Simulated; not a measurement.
# NbN under strain — 93Nb nuclear quadrupole resonance

Cell: a COD entry, relaxed with PBE at fixed cell and then changed (z compressed by 2 %, ions relaxed).

```
Nb N
1.0
     0.00000    2.19450    2.15061
     2.19450    0.00000    2.15061
     2.19450    2.19450    0.00000
Nb N
1 1
Direct
  0.50000 0.50000 0.50000
  0.00000 0.00000 0.00000
```

Sites (sets of like atoms) are named by element and the number of their first atom in this list.

Computed with an electronic-structure code: DFT, PBE, plane waves and PAW, scalar-relativistic, collinear spin, 420 eV cutoff, Γ-centred 18×18×18 k-points, Fermi–Dirac smearing 0.05 eV. Start moments as typed (μB): 2 on each Nb, none on the rest.

93Nb: I = 9/2, Q = -320.0 mb (year-2017 value). Static lattice, zero field.

(1) Predict the zero-field 93Nb lines of each site.

Answers

(1) For I = 9/2 and η = 0 the lines are |C_Q|/24 times 1, 2, 3 and 4; η shifts the lowest up most.

```
site  atoms  V_zz (10²¹ V/m²)  C_Q (MHz)     η  line frequencies (MHz)
  Nb      1             -3.82       29.5  0.00  1.23, 2.46, 3.69, 4.92
```

An axis of threefold or higher order runs through Nb, so V_zz lies along it and η is zero.

The run finds no gap above 0.1 eV (a metal, or nearly one), so the gradients can move by 10 % or more with the k-mesh. Without spin–orbit coupling (the program notes it for Nb) the gradients can shift by some per cent, and by up to a factor of two, as the program warns. At this changed cell the PBE pressure is 15 GPa. The start moments die out, and the run ends without spin.

The relaxation (1 step) took 23 s of wall time (23 s of CPU time) and 0.64 GiB at its peak, on 1 thread of Intel Xeon Platinum 8488C (Sapphire Rapids) (x86_64; 16 cores open to the job, memory cap 3.0 GiB, no GPU), a shared host with a load of 0.4 a core.
